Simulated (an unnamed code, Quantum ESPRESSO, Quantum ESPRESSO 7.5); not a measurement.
## LiCl(001): dielectric constant from slabs in a field

How well do thin films like LiCl(001), 5 layers screen a field, with the ions clamped and free?

Method: plane-wave DFT, PBEsol, GBRV ultrasoft pseudopotentials (geometry by the unnamed code with PAW datasets; geometry under PBE), in Quantum ESPRESSO 7.5.

### 1. Set-up

The cell holds 10 atoms: 5 Li and 5 Cl. Cell: a = 3.642 Å, b = 3.642 Å, c = 26.300 Å, α = 90.0°, β = 90.0°, γ = 90.0°. It derives from LiCl. Vacuum lies along c.

### 2. Geometry from the unnamed code, 5 layers

A relaxation in the unnamed code fixes the structure of this slab for the runs on it.

The input, input.yaml:

```yaml
crystal:
  lattice:
    - [3.6415999231, 0.0, 0.0]
    - [0.0, 3.6415999231, 0.0]
    - [0.0, 0.0, 26.3]
  atoms:
    - { symbol: Li, position: [0.0, 0.0, 0.3041825095] }
    - { symbol: Cl, position: [0.5, 0.5, 0.3041825095] }
    - { symbol: Li, position: [0.5, 0.5, 0.4020912548] }
    - { symbol: Cl, position: [0.0, 0.0, 0.4020912548] }
    - { symbol: Li, position: [0.0, 0.0, 0.5] }
    - { symbol: Cl, position: [0.5, 0.5, 0.5] }
    - { symbol: Li, position: [0.5, 0.5, 0.5979087452] }
    - { symbol: Cl, position: [0.0, 0.0, 0.5979087452] }
    - { symbol: Li, position: [0.0, 0.0, 0.6958174905] }
    - { symbol: Cl, position: [0.5, 0.5, 0.6958174905] }
kpoints:
  mp_grid: { grid: [6, 6, 1] }
hamiltonian:
  xc: pbe
scf:
  occupations: { method: fixed }
  convergence: { dr2_threshold: 1.0e-09 }
efield:
  axis: 3
  dipole_correction: true
  ramp_position: 0.97
  ramp_width: 0.04
relax:
  f_tol: 0.003
output:
  write_potential: true
  write_density: true
  volumetric_format: npy
```

The run is started by

```bash
$ dft run input.yaml --threads 8 --pin off --max-ram 16384MiB --backend cpu --events-out ev --progress --plain --runs-dir out
```

Numbers of over 12 decimals in the logs are rounded to 6 here.

The log of the run:

```text
Engine: dft, aarch64-unknown-linux-gnu
Pseudopotentials: kind: paw
Pseudopotential: Li, paw, valence charge 3, recommended cutoff 420 eV (normal), Li.paw
Pseudopotential: Cl, paw, valence charge 7, recommended cutoff 420 eV (normal), Cl.paw
Functional definition: PBE
  parameter kappa = 0.804
  parameter beta = 0.066725
  exchange = pbe_x(kappa = kappa, mu = beta*pi^2/3)
  correlation = pbe_c(beta = beta)
Crystal: 10 atoms, lattice volume = 348.771 Å³
Basis set: ecut = 420 eV, 6783 PW (Γ), exchange–correlation on 50×50×360 points (8 copies of the dense FFT grid, shifted against one another)
Bands: 35, of which v1, the nominal top of the filled ones, is band 25 counted from 1 (24 counted from 0)
Symmetry: 8 space group operations
k-points: 10 of 36
Non-local potential: Li, projectors of the file, l = 0: 3, l = 1: 2, l = 2: 1
Non-local potential: Cl, projectors of the file, l = 0: 2, l = 1: 2, l = 2: 2
PAW form: soft (Blöchl's): semilocal exchange-correlation on the pseudo side does not see the compensation charge
PAW one-centre angular grid: Li, 110 points (default); XC on 64 Gauss nodes
PAW one-centre angular grid: Cl, 110 points (default); XC on 64 Gauss nodes
Initial density: superposition of atomic densities (neutral atoms: chi_scale 0, normalization atom), corrected by the library's trained network
Initial wavefunctions: pseudopotential atomic-orbital guess
Functional: x = pbe(κ = 0.804, μ = 0.219515), c = pbe(β = 0.066725)
SCF iter   1: F=—  HF=-6438.903530 eV  |F-HF|=—  |Δ(HF+E_count)|=         —  Δρ=3.92e-4  dr2=1.48e-3  ethr=1.77e-3  p=-0.000 e·Å  D=-1.20e-4 V/Å  ΔV_dip=0.00 eV  dr2_dipole=1.25e-7  V_vac-E_F(+/−)=6.63/6.63 eV  ⟨swp⟩=5.7  Hψ=1386  notcnv=0  defer=74
efield: sawtooth ramp at fractional position 0.9700 (set: `efield.ramp_position`, or a place that a band, a saddle search or an elastic batch's reference lends), width 0.0400; the density the first Hamiltonian is built on has a dipole p = -0.000 e·Å; the dipole correction subtracts the counter field D = -1.20e-4 V/Å, which shifts the + side's vacuum level by +0.00 eV against the − side's; the planar-averaged density in the ramp window peaks in size at 7.5e-6 e/Å³
preconditioner: auto → Resta (q_TF=auto, 1.974 Å⁻¹)  ε∞=2.1  [insulator: Δε(μ)=5.465 eV  Ē_g=12.249 eV  n_scr=52 (ndim 8)  ℏωp=12.6 eV  f_vac=0.481  ε∞_Penn≈2.1  vacuum switching on, ρ_ref=1.1e-2 e/Å³]
SCF iter   2: F=—  HF=-6438.903099 eV  |F-HF|=—  |Δ(HF+E_count)|=   4.31e-4  Δρ=2.01e-4  dr2=2.42e-4  ethr=2.96e-6  p=0.000 e·Å  D=9.20e-7 V/Å  ΔV_dip=-0.00 eV  dr2_dipole=5.77e-9  V_vac-E_F(+/−)=6.56/6.56 eV  ⟨swp⟩=3.8  Hψ=737  notcnv=0  defer=80
density mixer auto → msr1: gapped (density of states about μ 0.00 of a free-electron gas's, 52 screened modes)
SCF iter   3: F=—  HF=-6438.903039 eV  |F-HF|=—  |Δ(HF+E_count)|=   6.02e-5  Δρ=7.37e-5  dr2=3.32e-5  ethr=4.84e-7  p=-0.000 e·Å  D=-1.05e-5 V/Å  ΔV_dip=0.00 eV  dr2_dipole=6.63e-10  V_vac-E_F(+/−)=6.53/6.53 eV  ⟨swp⟩=2.1  Hψ=491  notcnv=0  defer=80
SCF iter   4: F=—  HF=-6438.903063 eV  |F-HF|=—  |Δ(HF+E_count)|=   2.38e-5  Δρ=1.88e-5  dr2=1.82e-6  ethr=6.65e-8  p=0.000 e·Å  D=2.88e-6 V/Å  ΔV_dip=-0.00 eV  dr2_dipole=1.28e-10  V_vac-E_F(+/−)=6.52/6.52 eV  ⟨swp⟩=2.6  Hψ=497  notcnv=0  defer=80
SCF iter   5: F=—  HF=-6438.902840 eV  |F-HF|=—  |Δ(HF+E_count)|=   2.22e-4  Δρ=4.55e-6  dr2=6.31e-8  ethr=3.64e-9  p=-0.000 e·Å  D=-3.07e-6 V/Å  ΔV_dip=0.00 eV  dr2_dipole=1.46e-10  V_vac-E_F(+/−)=6.51/6.51 eV  ⟨swp⟩=2.0  Hψ=516  notcnv=0  defer=80
SCF iter   6: F=—  HF=-6438.902841 eV  |F-HF|=—  |Δ(HF+E_count)|=   3.12e-7  Δρ=1.08e-6  dr2=6.78e-9  ethr=1.26e-10  p=0.000 e·Å  D=3.55e-6 V/Å  ΔV_dip=-0.00 eV  dr2_dipole=2.11e-10  V_vac-E_F(+/−)=6.51/6.51 eV  ⟨swp⟩=2.0  Hψ=498  notcnv=0  defer=80
SCF iter   7: F=-6438.902841 eV  HF=-6438.902841 eV  |F-HF|=4.70e-10  |Δ(HF+E_count)|=   1.25e-9  Δρ=2.83e-7  dr2=2.77e-10  ethr=2.00e-12  p=-0.000 e·Å  D=-8.54e-7 V/Å  ΔV_dip=0.00 eV  dr2_dipole=7.53e-12  V_vac-E_F(+/−)=6.51/6.51 eV  ⟨swp⟩=7.6  Hψ=1787  notcnv=0
SCF 1 converged in 7 iterations: F = -6438.902841 eV  dr2 = 2.77e-10
  greatest PAW one-centre occupation: 1.000 electrons in one spin orbital (limit 2), on the Li atom at site 0 (counted from 0), in its partial waves of l = 0
relax step   1: F+E_penalty+E_count = -6438.90284081 eV  Δ(F+E_penalty+E_count) = +0.000e0 eV  max|allowed force component| = 3.198e-1 eV/Å  Δτ_max = 0.0000 Å  (7 SCF iters, accepted)
Initial density: handed on by an earlier stage of this run
Initial wavefunctions: those handed on with the density
iter 1 solved again at ethr=1.91e-4 eV; its pass at ethr=3.10e-3 eV (dr2=9.57e-2 eV) is discarded
SCF iter   1: F=—  HF=-6438.962093 eV  |F-HF|=—  |Δ(HF+E_count)|=         —  Δρ=1.88e-3  dr2=9.63e-2  ethr=1.91e-4  p=-0.000 e·Å  D=-3.63e-7 V/Å  ΔV_dip=0.00 eV  dr2_dipole=2.07e-11  V_vac-E_F(+/−)=6.54/6.54 eV  ⟨swp⟩=1.4  Hψ=1366  notcnv=0  defer=68
efield: sawtooth ramp at fractional position 0.9700 (set: `efield.ramp_position`, or a place that a band, a saddle search or an elastic batch's reference lends), width 0.0400; the density the first Hamiltonian is built on has a dipole p = -0.000 e·Å; the dipole correction subtracts the counter field D = -3.63e-7 V/Å, which shifts the + side's vacuum level by +0.00 eV against the − side's; the planar-averaged density in the ramp window peaks in size at 4.0e-7 e/Å³
preconditioner: auto → Resta (q_TF=auto, 1.974 Å⁻¹)  ε∞=2.0  [insulator: Δε(μ)=5.777 eV  Ē_g=12.304 eV  n_scr=52 (ndim 8)  ℏωp=12.6 eV  f_vac=0.481  ε∞_Penn≈2.0  vacuum switching on, ρ_ref=1.1e-2 e/Å³]
SCF iter   2: F=—  HF=-6438.939622 eV  |F-HF|=—  |Δ(HF+E_count)|=   2.25e-2  Δρ=1.06e-3  dr2=1.08e-2  ethr=1.91e-4  p=0.000 e·Å  D=8.42e-7 V/Å  ΔV_dip=-0.00 eV  dr2_dipole=7.12e-15  V_vac-E_F(+/−)=6.98/6.98 eV  ⟨swp⟩=3.1  Hψ=468  notcnv=0  defer=80  κ⁻¹=1.0e0(r=1)
density mixer auto → broyden: gapped, where msr1 would fit the directions that read negative (density of states about μ 0.00 of a free-electron gas's, 52 screened modes)
SCF iter   3: F=—  HF=-6438.937758 eV  |F-HF|=—  |Δ(HF+E_count)|=   1.86e-3  Δρ=4.34e-4  dr2=1.72e-3  ethr=2.15e-5  p=0.000 e·Å  D=8.63e-7 V/Å  ΔV_dip=-0.00 eV  dr2_dipole=2.11e-13  V_vac-E_F(+/−)=7.14/7.14 eV  ⟨swp⟩=3.4  Hψ=513  notcnv=0  defer=80  κ⁻¹=4.0e-2(r=2)
SCF iter   4: F=—  HF=-6438.937428 eV  |F-HF|=—  |Δ(HF+E_count)|=   3.30e-4  Δρ=1.75e-4  dr2=7.81e-5  ethr=3.44e-6  p=0.000 e·Å  D=1.06e-6 V/Å  ΔV_dip=-0.00 eV  dr2_dipole=2.16e-13  V_vac-E_F(+/−)=7.23/7.23 eV  ⟨swp⟩=3.2  Hψ=561  notcnv=0  defer=80  κ⁻¹=7.2e-4(r=3)
[...]
SCF iter   5: F=—  HF=-6438.963422 eV  |F-HF|=—  |Δ(HF+E_count)|=   8.38e-8  Δρ=2.44e-5  dr2=1.20e-6  ethr=1.45e-8  p=0.000 e·Å  D=2.67e-7 V/Å  ΔV_dip=-0.00 eV  dr2_dipole=1.83e-15  V_vac-E_F(+/−)=7.08/7.08 eV  ⟨swp⟩=1.9  Hψ=471  notcnv=0  defer=66  κ⁻¹=9.7e-5(r=4)
SCF iter   6: F=—  HF=-6438.963203 eV  |F-HF|=—  |Δ(HF+E_count)|=   2.20e-4  Δρ=2.51e-6  dr2=1.06e-8  ethr=2.40e-9  p=0.000 e·Å  D=2.85e-7 V/Å  ΔV_dip=-0.00 eV  dr2_dipole=7.67e-14  V_vac-E_F(+/−)=7.08/7.08 eV  ⟨swp⟩=2.4  Hψ=485  notcnv=0  defer=54  κ⁻¹=6.1e-7(r=5)
SCF iter   7: F=—  HF=-6438.963203 eV  |F-HF|=—  |Δ(HF+E_count)|=   2.16e-8  Δρ=8.56e-7  dr2=1.25e-9  ethr=2.00e-12  p=0.000 e·Å  D=1.71e-7 V/Å  ΔV_dip=-0.00 eV  dr2_dipole=7.46e-14  V_vac-E_F(+/−)=7.08/7.08 eV  ⟨swp⟩=8.0  Hψ=1867  notcnv=0  κ⁻¹=6.7e-8(r=6)
SCF iter   8: F=-6438.963203 eV  HF=-6438.963203 eV  |F-HF|=6.29e-10  |Δ(HF+E_count)|=   2.21e-9  Δρ=1.24e-7  dr2=4.31e-11  ethr=2.00e-12  p=0.000 e·Å  D=2.63e-7 V/Å  ΔV_dip=-0.00 eV  dr2_dipole=4.97e-15  V_vac-E_F(+/−)=7.08/7.08 eV  ⟨swp⟩=7.0  Hψ=1578  notcnv=0
SCF 3 converged in 8 iterations: F = -6438.963203 eV  dr2 = 4.31e-11
relax step   3: F+E_penalty+E_count = -6438.96320270 eV  Δ(F+E_penalty+E_count) = -2.597e-2 eV  max|allowed force component| = 3.314e-2 eV/Å  Δτ_max = 0.0716 Å  (8 SCF iters, accepted)
[...]
relax step   4: F+E_penalty+E_count = -6438.96426467 eV  Δ(F+E_penalty+E_count) = -1.062e-3 eV  max|allowed force component| = 2.041e-2 eV/Å  Δτ_max = 0.0126 Å  (6 SCF iters, accepted)
SCF iter   1: F=—  HF=-6438.964937 eV  |F-HF|=—  |Δ(HF+E_count)|=         —  Δρ=2.14e-4  dr2=4.95e-4  ethr=7.24e-6  p=0.000 e·Å  D=3.95e-8 V/Å  ΔV_dip=-0.00 eV  dr2_dipole=1.17e-13  V_vac-E_F(+/−)=7.09/7.09 eV  ⟨swp⟩=3.8  Hψ=751  notcnv=0  defer=80
efield: sawtooth ramp at fractional position 0.9700 (set: `efield.ramp_position`, or a place that a band, a saddle search or an elastic batch's reference lends), width 0.0400; the density the first Hamiltonian is built on has a dipole p = 0.000 e·Å; the dipole correction subtracts the counter field D = 3.95e-8 V/Å, which shifts the + side's vacuum level by -0.00 eV against the − side's; the planar-averaged density in the ramp window peaks in size at 2.0e-7 e/Å³
preconditioner: auto → Resta (q_TF=auto, 1.974 Å⁻¹)  ε∞=2.0  [insulator: Δε(μ)=5.876 eV  Ē_g=12.393 eV  n_scr=52 (ndim 8)  ℏωp=12.6 eV  f_vac=0.481  ε∞_Penn≈2.0  vacuum switching on, ρ_ref=1.1e-2 e/Å³]
SCF iter   2: F=—  HF=-6438.964790 eV  |F-HF|=—  |Δ(HF+E_count)|=   1.47e-4  Δρ=8.25e-5  dr2=2.55e-5  ethr=9.90e-7  p=-0.000 e·Å  D=-5.06e-8 V/Å  ΔV_dip=0.00 eV  dr2_dipole=2.10e-14  V_vac-E_F(+/−)=7.09/7.09 eV  ⟨swp⟩=2.0  Hψ=569  notcnv=0  defer=78  κ⁻¹=1.0e0(r=1)
density mixer auto → broyden: gapped, where msr1 would fit the directions that read negative (density of states about μ 0.00 of a free-electron gas's, 52 screened modes)
SCF iter   3: F=—  HF=-6438.964788 eV  |F-HF|=—  |Δ(HF+E_count)|=   2.39e-6  Δρ=3.82e-5  dr2=4.64e-6  ethr=5.10e-8  p=-0.000 e·Å  D=-1.23e-8 V/Å  ΔV_dip=0.00 eV  dr2_dipole=1.23e-13  V_vac-E_F(+/−)=7.09/7.09 eV  ⟨swp⟩=2.7  Hψ=472  notcnv=0  defer=49  κ⁻¹=1.2e-2(r=2)
SCF iter   4: F=—  HF=-6438.964569 eV  |F-HF|=—  |Δ(HF+E_count)|=   2.19e-4  Δρ=5.50e-6  dr2=1.03e-7  ethr=9.29e-9  p=-0.000 e·Å  D=-1.81e-7 V/Å  ΔV_dip=0.00 eV  dr2_dipole=5.52e-14  V_vac-E_F(+/−)=7.10/7.10 eV  ⟨swp⟩=2.1  Hψ=524  notcnv=0  defer=43  κ⁻¹=2.4e-4(r=3)
SCF iter   5: F=—  HF=-6438.964569 eV  |F-HF|=—  |Δ(HF+E_count)|=   5.60e-8  Δρ=1.82e-6  dr2=8.31e-9  ethr=2.06e-10  p=-0.000 e·Å  D=-8.95e-8 V/Å  ΔV_dip=0.00 eV  dr2_dipole=3.40e-15  V_vac-E_F(+/−)=7.10/7.10 eV  ⟨swp⟩=2.0  Hψ=447  notcnv=0  defer=43  κ⁻¹=3.5e-5(r=4)
SCF iter   6: F=-6438.964569 eV  HF=-6438.964569 eV  |F-HF|=6.52e-10  |Δ(HF+E_count)|=   1.19e-8  Δρ=3.45e-7  dr2=1.90e-10  ethr=2.00e-12  p=-0.000 e·Å  D=-9.82e-8 V/Å  ΔV_dip=0.00 eV  dr2_dipole=9.08e-15  V_vac-E_F(+/−)=7.10/7.10 eV  ⟨swp⟩=7.4  Hψ=1793  notcnv=0
SCF 5 converged in 6 iterations: F = -6438.964569 eV  dr2 = 1.90e-10
  greatest PAW one-centre occupation: 1.000 electrons in one spin orbital (limit 2), on the Li atom at site 8 (counted from 0), in its partial waves of l = 0
relax step   5: F+E_penalty+E_count = -6438.96456913 eV  Δ(F+E_penalty+E_count) = -3.045e-4 eV  max|allowed force component| = 1.579e-3 eV/Å  Δτ_max = 0.0080 Å  (6 SCF iters, accepted)
NSCF: frozen V_eff on 10 k-points
the search or the solves at the SCF's close seem to have found levels that the self-consistency loop had missed (the run counts 1). By its estimate they hold under 1e-12 electrons; where the run keeps them, the occupations were computed again with them
SCF converged after 6 iterations
Stability not checked: this state was not tested for a lower state beside it, because the mixer in use, unlike msr1, does not test its closes by its own steps (another_mixer; see scf.mixing.algorithm and scf.lower_state_search)
Free energy (F): -6438.964569 eV
Harris-Foulkes:  -6438.964569 eV  (|F-HF|=6.52e-10)
Internal energy: -6438.964569 eV  (E = F + TS)
E sigma→0 (E₀):  -6438.964569 eV
Fermi energy:    -2.835388 eV
Dipole field:    D = -0.000000 V/Å  (p = -0.000000 e·Å, saw-weighted, corrected)
Work function:   Φ+ = 7.0967 eV   Φ− = 7.0968 eV
Levels:          The Fermi level and band energies are counted from a zero that moves with the ramp; work functions are not
--- Per-component energies (eV) ---
  E_band       = -739.520766
  E_kinetic    = 916.511200
  E_local      = -21654.952176  (includes V_loc(G=0)·N_el)
  E_nonlocal   = -23.885447
  E_hartree    = 10377.341272
  E_xc         = -592.327264
  E_vxc        = -683.208268  (∫ρ·V_xc dr)
  E_paw        = -3402.053207  (= ΣΔE_a)
  E_vpaw       = -48.668721  (= ΣTr[D̂ρ^β])
  E_aug_tail   = 0.000485  (compensation charges beyond the density's cutoff)
  E_efield     = 0.000000  (sawtooth field / dipole correction)
  E_vefield    = 0.000000  (∫n·V_field dr)
  E_ewald      = 7940.400569
  E_smearing   = -0.000000  (= −TS)
  E_closure    = -0.000000  (closes the sum)
  Σ components = -6438.964569   (vs F -6438.964569, Δ=0.00e0)
--- Forces (eV/Å), atoms counted from 1 ---
  atom   1  Li    -0.00000000     0.00000000    -0.00009298
  atom   2  Cl    -0.00000000     0.00000000     0.00077262
  atom   3  Li     0.00000000     0.00000000    -0.00157902
  atom   4  Cl     0.00000000     0.00000000     0.00143026
  atom   5  Li    -0.00000000     0.00000000     0.00000008
  atom   6  Cl    -0.00000000     0.00000000     0.00000005
  atom   7  Li     0.00000000     0.00000000     0.00157916
  atom   8  Cl    -0.00000000     0.00000000    -0.00143054
  atom   9  Li     0.00000000     0.00000000     0.00009305
  atom  10  Cl     0.00000000     0.00000000    -0.00077275
  max |Σ_I F_I| component: 5.13e-8 eV/Å
--- Band table (eV; the first three rows and the last of 10) ---
  k-point 0: bands = [... 21 lower, -3.0048, -2.9954, -2.8824, -2.8824, 3.0302, 3.1337, 3.9998, 4.5533, ... 6 higher]
  k-point 1: bands = [... 21 lower, -3.0451, -2.9632, -2.9559, -2.8623, 3.4451, 3.4593, 4.2475, 4.7778, ... 6 higher]
  k-point 2: bands = [... 21 lower, -3.1044, -3.0210, -2.8677, -2.8468, 3.9767, 4.1241, 4.3782, 4.6343, ... 6 higher]
  k-point 9: bands = [... 21 lower, -4.0434, -3.7970, -3.3336, -3.3334, 4.9588, 5.0760, 5.1229, 5.6138, ... 6 higher]
--- Relaxed structure (5 steps of the walk, 5 accepted, 0 SCFs on fresh bases) ---
  F+E_penalty+E_count = -6438.96456913 eV   max|allowed force component| = 1.579e-3 eV/Å
  atoms:
    - { symbol: Li, position: [0, 0.0, 0.309494] }
    - { symbol: Cl, position: [0.5, 0.5, 0.302333] }
    - { symbol: Li, position: [0.5, 0.5, 0.399846] }
    - { symbol: Cl, position: [0, 0.0, 0.402360] }
    - { symbol: Li, position: [0, 0.0, 0.500000] }
    - { symbol: Cl, position: [0.5, 0.5, 0.500000] }
    - { symbol: Li, position: [0.5, 0.5, 0.600154] }
    - { symbol: Cl, position: [0, 0.0, 0.597640] }
    - { symbol: Li, position: [0, 0.0, 0.690506] }
    - { symbol: Cl, position: [0.5, 0.5, 0.697667] }
```

Elapsed: 6.9 s, on 8 threads of Arm Neoverse V2, shared host; peak memory 0.76 GiB.

Step by step:

| step | energy less that of the first step (eV) | largest force component (eV/Å) |
| --- | --- | --- |
| 1 | 0.0000 | 0.3198 |
| 2 | -0.0344 | 0.2305 |
| 3 | -0.0604 | 0.0331 |
| 4 | -0.0614 | 0.0204 |
| 5 | -0.0617 | 0.0016 |

Forces are held to the 8 operations that the run works with; a distortion that breaks them can't arise in this run.

The atoms that moved most (Å):

| atom | dx | dy | dz | length |
| --- | --- | --- | --- | --- |
| Li1 | 0.000 | 0.000 | 0.140 | 0.140 |
| Li9 | 0.000 | 0.000 | -0.140 | 0.140 |
| Li7 | 0.000 | 0.000 | 0.059 | 0.059 |
| Li3 | 0.000 | 0.000 | -0.059 | 0.059 |
| Cl2 | 0.000 | 0.000 | -0.049 | 0.049 |
| Cl10 | 0.000 | 0.000 | 0.049 | 0.049 |
| Cl8 | 0.000 | 0.000 | -0.007 | 0.007 |
| Cl4 | 0.000 | 0.000 | 0.007 | 0.007 |

The relaxed structure:

```cif
data_structure
_symmetry_space_group_name_H-M 'P 1'
_symmetry_Int_Tables_number 1
_cell_length_a 3.6416
_cell_length_b 3.6416
_cell_length_c 26.3000
_cell_angle_alpha 90.000
_cell_angle_beta 90.000
_cell_angle_gamma 90.000
_cell_volume 348.77
loop_
_atom_site_label
_atom_site_type_symbol
_atom_site_fract_x
_atom_site_fract_y
_atom_site_fract_z
_atom_site_occupancy
Li1 Li 0.00000 0.00000 0.30949 1
Cl2 Cl 0.50000 0.50000 0.30233 1
Li3 Li 0.50000 0.50000 0.39985 1
Cl4 Cl 0.00000 0.00000 0.40236 1
Li5 Li 0.00000 0.00000 0.50000 1
Cl6 Cl 0.50000 0.50000 0.50000 1
Li7 Li 0.50000 0.50000 0.60015 1
Cl8 Cl 0.00000 0.00000 0.59764 1
Li9 Li 0.00000 0.00000 0.69051 1
Cl10 Cl 0.50000 0.50000 0.69767 1
```

The relaxation lowers the energy by 6 meV an atom.

This step gave:

- free energy: -6438.9646 eV
- gap by band count: 5.866 eV
- symmetry operations: 8
- dipole along the normal: -2.10e-9 e·Å
- valence top, on the run's zero: -2.835 eV
- vacuum level at the upper face over the valence top of the mesh: 7.097 eV
- vacuum level at the lower face over the valence top of the mesh: 7.097 eV

[end of part 1 of 7]

[Logs are printed without paths, hosts, clocks, repeated set-up lines and the standing remarks that a program may print on its own settings, such as how far it seeks lower states.]

[Hosts, paths, dates, database ids (printed as entryN), source tags and the programs' standing remarks are cut or masked in the printed files.]

[Maps of the electrostatic potential energy from the unnamed code leave out the sawtooth potential of an applied field or a dipole correction, so their vacuum need not be flat; planar profiles and work functions include it.]
